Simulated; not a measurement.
input.yaml:

```yaml
crystal:
  lattice:
    - [3.4915134119, 0.0349151342, 0.0]
    - [-1.7155193129, 3.0062817453, 0.0]
    - [0.0, 0.0, 3.2694504441]
  atoms:
    - { symbol: Th, position: [0.0, 0.0, 0.0] }
    - { symbol: "N", position: [0.6666666667, 0.3333333333, 0.5] }
basis:
  ecutwfc: 500
  ecutrho_ratio: 4
kpoints:
  mp_grid: { grid: [12, 12, 10] }
hamiltonian:
  xc: r2scan
scf:
  occupations: { method: gaussian, width: 0.05 }
output:
  forces: true
  stress: true
  eigenvalues: true
```

This is a trial structure; measured cells of the compound in the Crystallography Open Database are in space group Fm-3m (rock salt).

What will the run give?

Pressure 0.1 GPa, gap on the mesh zero (metallic), largest force component 0.017 eV/Å (r²SCAN, scalar-relativistic).

The output:

```
Pseudopotentials: kind: paw
Pseudopotential: Th, paw, valence charge 12, recommended cutoff 500 eV (meta_gga), Th.paw
Pseudopotential: N, paw, valence charge 5, recommended cutoff 500 eV (meta_gga), N.paw
Crystal: 2 atoms, lattice volume = 34.514 Å³
Basis set: ecut = 500 eV, 875 PW (Γ), exchange–correlation on 108×108×96 points (64 copies of the dense FFT grid, shifted against one another)
Bands: 13, of which v1, the nominal top of the filled ones, is band 9 counted from 1 (8 counted from 0)
Symmetry: 2 space group operations
Space group: Pm (ITA 6), of the structure as read, at distance tolerance 3.3e-5 Å
k-points: 444 of 1440 (time reversal used)
Initial density: superposition of atomic densities (neutral atoms: chi_scale 0, normalization atom), corrected by the library's trained network
Initial wavefunctions: pseudopotential atomic-orbital guess
Functional: x = r2scan, c = r2scan; τ floored in thin density (d = 2e-4 eV/Å³)
```

SCF trace (energy estimate counted from the last row):
```tsv
iteration	ΔE (eV)	density residual (eV)
1	0.113	5.98e-2
2	1.7e-03	1.79e-2
3	-2.3e-05	1.09e-3
4	-2.8e-04	1.40e-3
5	-6.0e-06	6.61e-5
6	1.0e-06	1.20e-6
7	0.000	9.20e-8
```

```
SCF 1 converged in 7 iterations: F = -13631.954182 eV  dr2 = 9.20e-8
SCF converged after 7 iterations
Free energy (F): -13631.954182 eV
E sigma→0 (E₀):  -13631.953172 eV
Entropy (-TS):   -0.002019 eV (-1.010 meV/atom)
Fermi energy:    17.023055 eV
--- Forces (eV/Å), atoms counted from 1 ---
  atom   1  Th    -0.01739247    -0.00322444     0.00000000
  atom   2  N      0.01742237     0.00322239     0.00000000
--- Stress (GPa, compression-positive) ---
        0.006834      -1.493832       0.000000
       -1.493832       0.119792       0.000000
        0.000000       0.000000       0.094528
  P = ⅓ Tr σ = 0.0737 GPa (0.737 kbar)
--- Band table (eV; the first three rows and the last of 444) ---
  k-point 0: bands = ["-23.7057", "-0.3519", "-0.2801", "-0.2395", "1.5801", "13.3653", "13.5271", "14.7844", "14.9922", "16.7046", "19.3069", "19.4026", "19.8679"]
  k-point 1: bands = ["-23.6828", "-0.9115", "-0.3187", "-0.2470", "2.1563", "13.3769", "13.5306", "14.2664", "15.3496", "16.9044", "19.2882", "19.4046", "19.8145"]
  k-point 2: bands = ["-23.6221", "-2.0076", "-0.2336", "-0.1615", "3.0329", "13.2460", "13.4027", "13.5334", "16.0191", "17.4950", "19.2021", "19.3983", "19.6997"]
  k-point 443: bands = ["-23.2195", "-2.5496", "-2.3708", "-0.5670", "1.9903", "12.2719", "12.5619", "13.2011", "18.9449", "19.3224", "19.3731", "19.6858", "20.2557"]
```

It took of the order of 27 core-seconds on a shared host.

Absolute energies hang on the potentials; compare differences alone.

Spin–orbit coupling, which matters for such heavy elements, is left out. The cell is a metal with an odd number of electrons, and spin polarisation wasn't tried.
